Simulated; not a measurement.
# SnS: band structure with PBEsol

The system is SnS.

```
Sn S
1.0
     3.66318    0.00000    0.00000
     0.00000    3.66318    0.00000
     0.00000    0.00000    3.66318
Sn S
1 1
Direct
  0.00000 0.00000 0.00000
  0.50000 0.50000 0.50000
```

The cell was built by a generator and needn't be a form met in nature.

* Program: an electronic-structure code
* Task: band structure
* Functional: PBEsol
* Potentials or basis: built-in PAW
* Cutoff: 420 eV (not typed: the program's choice for these potentials)
* k mesh: 5 × 5 × 5
* Occupations: fermi-dirac, width 0.05 eV
* Spin: spin-orbit coupling, no magnetisation
* Path: [["G", "X", "M", "G", "R", "X"], ["M", "R"]]
* Points for each segment of the path: 14

The pressure is -7.7 GPa. The band gap on the k mesh is none (metal or under the smearing width).

Levels at the corners of the path, in eV from the Fermi level:
| point | band 16 | band 17 | band 18 | band 19 | band 20 | band 21 | band 22 | band 23 | band 24 | band 25 |
| --- | --- | --- | --- | --- | --- | --- | --- | --- | --- | --- |
| Γ | -1.78 | -1.60 | -1.60 | -1.60 | -1.60 | 4.85 | 4.85 | 4.85 | 4.85 | 5.34 |
| X | -0.68 | -0.61 | -0.61 | 0.03 | 0.03 | 0.33 | 0.33 | 3.28 | 3.28 | 3.72 |
| M | -4.51 | -4.43 | -4.43 | -0.33 | -0.33 | 3.66 | 3.66 | 3.98 | 3.98 | 5.24 |
| Γ | -1.78 | -1.60 | -1.60 | -1.60 | -1.60 | 4.85 | 4.85 | 4.85 | 4.85 | 5.34 |
| R | -2.66 | -2.60 | -2.60 | -2.60 | -2.60 | -0.98 | -0.98 | -0.51 | -0.51 | -0.51 |
| X | -0.68 | -0.61 | -0.61 | 0.03 | 0.03 | 0.33 | 0.33 | 3.28 | 3.28 | 3.72 |
| M | -4.51 | -4.43 | -4.43 | -0.33 | -0.33 | 3.66 | 3.66 | 3.98 | 3.98 | 5.24 |
| R | -2.66 | -2.60 | -2.60 | -2.60 | -2.60 | -0.98 | -0.98 | -0.51 | -0.51 | -0.51 |

It took 5.7 s on 2 threads of Arm Neoverse V2, on a shared host, peak memory 0.39 GiB.

Caveat: the PAW data sets come from PBE, with cores solved anew for the run's functional, which leaves a small shift of forces and pressure.
